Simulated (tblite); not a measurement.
**CuCl at GFN1-xTB (tblite): moving one setting at a time**

Which settings matter? One reference run, then one change at a time; some changes are unwise on purpose.

Method: GFN1-xTB (tblite), atoms fixed, no spin polarisation, in tblite 0.8.0.

## 1. The structure to begin with

The structure is cubic, space group F-43m (No. 216). The conventional cell has a = 5.358 Å, b = 5.358 Å, c = 5.358 Å, α = 90.00°, β = 90.00°, γ = 90.00°. Cu (site symmetry -43m) has 4 Cl at 2.32 Å as nearest neighbours. Cl (site symmetry -43m) has 4 Cu at 2.32 Å as nearest neighbours.

Coordinates:

```
CELL_PARAMETERS angstrom
0.00000 2.67876 2.67876
2.67876 0.00000 2.67876
2.67876 2.67876 0.00000
ATOMIC_POSITIONS crystal
Cu 0.00000 0.00000 0.00000
Cl 0.25000 0.25000 0.25000
```

The structure type (zincblende) is imposed and need not be the compound's stable one.

## 2. The reference run

run.py reads:

```python
import json
from ase import Atoms
from ase.build import make_supercell
from ase.units import Bohr, GPa, Hartree
from tblite.interface import Calculator

atoms = Atoms(['Cu', 'Cl'],
              cell=[[0.0, 2.67875621, 2.67875621], [2.67875621, 0.0, 2.67875621], [2.67875621, 2.67875621, 0.0]],
              scaled_positions=[[0.0, 0.0, 0.0], [0.25, 0.25, 0.25]],
              pbc=True)
cluster = make_supercell(atoms, [[-2, 2, 2], [-2, -2, 2], [2, -2, 2]])
calc = Calculator('GFN1-xTB', cluster.numbers, cluster.positions / Bohr, lattice=cluster.cell[:] / Bohr, periodic=cluster.pbc)
calc.set('temperature', 0.02 / Hartree)
calc.set('max-iter', 150)
res = calc.singlepoint()
levels = res.get('orbital-energies') * Hartree
nv = round(res.get('orbital-occupations').sum() / 2)
cells = len(cluster) // len(atoms)
out = {'energy_per_cell': res.get('energy') * Hartree / cells, 'homo': levels[nv - 1], 'lumo': levels[nv],
       'stress': (-res.get('virial') * Hartree / cluster.get_volume() / GPa).tolist(), 'charges': res.get('charges')[:len(atoms)].tolist(), 'electrons': 2 * nv / cells}
json.dump(out, open('results.json', 'w'))
for key, value in out.items():
    print(key, value)
```

Started as:

```sh
python run.py
```

The program printed:

```text
------------------------------------------------------------
  cycle        total energy    energy error   density error
------------------------------------------------------------
      1     -283.8271094451  -2.8347148E+02   8.3915657E-01
      2     -283.8575759753  -3.0466530E-02   5.0233369E-01
      3     -283.8645483962  -6.9724209E-03   1.1087591E-02
      4     -283.8657895156  -1.2411195E-03   2.1623832E-03
      5     -283.8658071521  -1.7636487E-05   1.2391659E-03
      6     -283.8658096222  -2.4701073E-06   4.1902365E-06
      7     -283.8658096223  -1.1931434E-10   4.3545527E-07
------------------------------------------------------------

 total:                                   2.327 sec
energy_per_cell -241.38694139853592
homo -7.27006365009091
lumo -5.452898794148356
stress [[5.945091465135064, 1.8249361532980915e-06, -1.8249361315816922e-06], [1.8249361533787782e-06, 5.94509146513503, -1.824936128695075e-06], [-1.824936131546215e-06, -1.8249361286962684e-06, 5.945091465135118]]
charges [0.03987614427631714, -0.03988228680506875]
electrons 18.0
```

Run time: 2.9 s. Hardware: 1 thread of Arm Neoverse V2, shared host; peak memory 0.14 GiB.

Gap 1.82 eV; pressure 5.9 GPa. The 64 atoms of the cluster fold only a few k-points onto the zone centre, so gap and energy may not be converged in the cluster's size.

## 3. Change: temperature = 0.3

Edit run.py of step 2 so:

```diff
@@ -12,3 +12,3 @@
 calc = Calculator('GFN1-xTB', cluster.numbers, cluster.positions / Bohr, lattice=cluster.cell[:] / Bohr, periodic=cluster.pbc)
-calc.set('temperature', 0.02 / Hartree)
+calc.set('temperature', 0.3 / Hartree)
 calc.set('max-iter', 150)
```

Started as:

```sh
python run.py
```

The program printed:

```text
------------------------------------------------------------
  cycle        total energy    energy error   density error
------------------------------------------------------------
      1     -283.8369168976  -2.8348129E+02   8.3505291E-01
      2     -283.8680172972  -3.1100400E-02   4.9869149E-01
      3     -283.8753577333  -7.3404361E-03   1.0896122E-02
      4     -283.8765768118  -1.2190785E-03   2.2637882E-03
      5     -283.8765953567  -1.8544978E-05   1.2492926E-03
      6     -283.8765978757  -2.5189876E-06   5.1200323E-06
      7     -283.8765978759  -1.9900881E-10   5.6575523E-07
------------------------------------------------------------

 total:                                   2.350 sec
energy_per_cell -241.39611525268984
homo -7.3032317914659775
lumo -5.482229115415061
stress [[6.081403793456291, 1.7878385473046318e-06, -1.7878385296409813e-06], [1.7878385474037897e-06, 6.081403793456298, -1.787838528147651e-06], [-1.78783852963011e-06, -1.7878385281834178e-06, 6.081403793456371]]
charges [0.0391803517039534, -0.039189453175649244]
electrons 18.0
```

It took 2.9 s on 1 thread of Arm Neoverse V2, shared host; peak memory 0.14 GiB.

Against the reference run the gap moves by 0.00 eV and the energy by -4.6 meV/atom.

## 4. Change: temperature = 0.001

Edit run.py of step 3 so:

```diff
@@ -12,3 +12,3 @@
 calc = Calculator('GFN1-xTB', cluster.numbers, cluster.positions / Bohr, lattice=cluster.cell[:] / Bohr, periodic=cluster.pbc)
-calc.set('temperature', 0.3 / Hartree)
+calc.set('temperature', 0.001 / Hartree)
 calc.set('max-iter', 150)
```

Started as:

```sh
python run.py
```

The program printed:

```text
------------------------------------------------------------
  cycle        total energy    energy error   density error
------------------------------------------------------------
      1     -283.8271094451  -2.8347148E+02   8.3915657E-01
      2     -283.8575759753  -3.0466530E-02   5.0233369E-01
      3     -283.8645483962  -6.9724209E-03   1.1087591E-02
      4     -283.8657895156  -1.2411195E-03   2.1623832E-03
      5     -283.8658071521  -1.7636487E-05   1.2391659E-03
      6     -283.8658096222  -2.4701071E-06   4.1902365E-06
      7     -283.8658096223  -1.1931434E-10   4.3545527E-07
------------------------------------------------------------

 total:                                   2.342 sec
energy_per_cell -241.3869413985359
homo -7.270063650090888
lumo -5.4528987941483305
stress [[5.945091465135041, 1.824936158934294e-06, -1.8249361285820032e-06], [1.824936158888953e-06, 5.945091465135006, -1.824936123431569e-06], [-1.8249361285034923e-06, -1.8249361234074029e-06, 5.945091465135087]]
charges [0.039876144276314474, -0.03988228680507109]
electrons 18.0
```

It took 2.9 s on 1 thread of Arm Neoverse V2, shared host; peak memory 0.14 GiB.

Against the reference run the gap moves by 0.00 eV and the energy by 0.0 meV/atom.

## 5. Change: temperature = 0.1

Edit run.py of step 4 so:

```diff
@@ -12,3 +12,3 @@
 calc = Calculator('GFN1-xTB', cluster.numbers, cluster.positions / Bohr, lattice=cluster.cell[:] / Bohr, periodic=cluster.pbc)
-calc.set('temperature', 0.001 / Hartree)
+calc.set('temperature', 0.1 / Hartree)
 calc.set('max-iter', 150)
```

Started as:

```sh
python run.py
```

The program printed:

```text
------------------------------------------------------------
  cycle        total energy    energy error   density error
------------------------------------------------------------
      1     -283.8271112789  -2.8347148E+02   8.3915513E-01
      2     -283.8575786875  -3.0467409E-02   5.0233143E-01
      3     -283.8645520053  -6.9733178E-03   1.1086927E-02
      4     -283.8657931076  -1.2411023E-03   2.1627898E-03
      5     -283.8658107493  -1.7641606E-05   1.2392321E-03
      6     -283.8658132196  -2.4703813E-06   4.1946065E-06
      7     -283.8658132198  -1.1988277E-10   4.3689849E-07
------------------------------------------------------------

 total:                                   2.342 sec
energy_per_cell -241.3869444576146
homo -7.270095037350523
lumo -5.452926129603772
stress [[5.945172236909242, 1.8248850318789696e-06, -1.8248850023971355e-06], [1.8248850319596565e-06, 5.945172236909264, -1.8248850055808569e-06], [-1.824885002447724e-06, -1.8248850055144258e-06, 5.9451722369092765]]
charges [0.039874456014842186, -0.03988060547162407]
electrons 18.0
```

It took 2.9 s on 1 thread of Arm Neoverse V2, shared host; peak memory 0.14 GiB.

Against the reference run the gap moves by 0.00 eV and the energy by 0.0 meV/atom.

## 6. Change: charge = 2.0

Edit run.py of step 5 so:

```diff
@@ -11,4 +11,4 @@
 cluster = make_supercell(atoms, [[-2, 2, 2], [-2, -2, 2], [2, -2, 2]])
-calc = Calculator('GFN1-xTB', cluster.numbers, cluster.positions / Bohr, lattice=cluster.cell[:] / Bohr, periodic=cluster.pbc)
-calc.set('temperature', 0.1 / Hartree)
+calc = Calculator('GFN1-xTB', cluster.numbers, cluster.positions / Bohr, lattice=cluster.cell[:] / Bohr, charge=2.0, periodic=cluster.pbc)
+calc.set('temperature', 0.02 / Hartree)
 calc.set('max-iter', 150)
```

Started as:

```sh
python run.py
```

The program printed:

```text
------------------------------------------------------------
  cycle        total energy    energy error   density error
------------------------------------------------------------
      1     -283.2333655316  -2.8287774E+02   8.3389434E-01
      2     -283.2650859472  -3.1720416E-02   4.9893605E-01
      3     -283.2716620054  -6.5760582E-03   1.1222523E-02
      4     -283.2729382505  -1.2762451E-03   2.1667631E-03
      5     -283.2729580273  -1.9776760E-05   1.2430938E-03
      6     -283.2729601486  -2.1213640E-06   4.5522295E-05
      7     -283.2729602459  -9.7259772E-08   1.6783863E-06
------------------------------------------------------------

 total:                                   2.353 sec
energy_per_cell -240.8828084848875
homo -8.937501215737731
lumo -8.937501215631348
stress [[4.63326176685147, 1.0525915229171112e-06, -1.0525915096384774e-06], [1.0525915229362984e-06, 4.633261766851498, -1.0525914844981008e-06], [-1.052591509639871e-06, -1.0525914845358027e-06, 4.6332617668515015]]
charges [0.06995883047333673, -0.007469648238339365]
electrons 17.9375
```

Run time: 2.9 s. Hardware: 1 thread of Arm Neoverse V2, shared host; peak memory 0.14 GiB.

A charged periodic cell is another system, so nothing is compared.

## 7. Change: cluster = 1x1x1

Edit run.py of step 6 so:

```diff
@@ -10,4 +10,4 @@
               pbc=True)
-cluster = make_supercell(atoms, [[-2, 2, 2], [-2, -2, 2], [2, -2, 2]])
-calc = Calculator('GFN1-xTB', cluster.numbers, cluster.positions / Bohr, lattice=cluster.cell[:] / Bohr, charge=2.0, periodic=cluster.pbc)
+cluster = make_supercell(atoms, [[-1, 1, 1], [-1, -1, 1], [1, -1, 1]])
+calc = Calculator('GFN1-xTB', cluster.numbers, cluster.positions / Bohr, lattice=cluster.cell[:] / Bohr, periodic=cluster.pbc)
 calc.set('temperature', 0.02 / Hartree)
```

Started as:

```sh
python run.py
```

The program printed:

```text
------------------------------------------------------------
  cycle        total energy    energy error   density error
------------------------------------------------------------
      1     -35.40986276354  -3.5365409E+01   8.4190710E-01
      2     -35.41166240835  -1.7996448E-03   5.0393296E-01
      3     -35.41224282099  -5.8041264E-04   6.8062975E-03
      4     -35.41229798317  -5.5162183E-05   1.9710286E-03
      5     -35.41230019427  -2.2111038E-06   1.0735807E-03
      6     -35.41230026345  -6.9179144E-08   4.1906571E-06
------------------------------------------------------------

 total:                                   0.201 sec
energy_per_cell -240.90444311989984
homo -7.458219012812118
lumo -5.66293191095518
stress [[8.70391044406211, 3.67237310764131e-06, -3.672373121620265e-06], [3.672373107668984e-06, 8.703910444062128, -3.672373118819898e-06], [-3.6723731215302617e-06, -3.672373118771624e-06, 8.703910444062103]]
charges [0.14169373595027157, -0.14168854062158706]
electrons 18.0
```

It took 0.76 s on 1 thread of Arm Neoverse V2, shared host; peak memory 0.095 GiB.

Against the reference run the gap moves by -0.02 eV and the energy by +241.2 meV/atom. One cell at the zone centre alone can't describe the crystal.

## 8. What moved

| change | ends | gap (eV) | energy (meV/atom) | pressure (GPa) | time |
| --- | --- | --- | --- | --- | --- |
| none | converged | 1.82 | 0 | 5.9 | 2.9 s |
| temperature = 0.3 | converged | 0.00 | -4.6 | +0.1 | 2.9 s |
| temperature = 0.001 | converged | 0.00 | 0.0 | 0.0 | 2.9 s |
| temperature = 0.1 | converged | 0.00 | 0.0 | 0.0 | 2.9 s |
| charge = 2.0 | converged | – | – | – | 2.9 s |
| cluster = 1x1x1 | converged | -0.02 | +241.2 | +2.8 | 0.76 s |

The first row holds values, the others changes from it. Keys are the program's: temperature in eV (tblite) or K (CP2K), cutoffs in Ry, CUTOFP in Å. Among the numerical settings, cluster = 1x1x1 moves the energy most (+241.2 meV/atom). The changed runs test settings; they are no properties of the crystal.
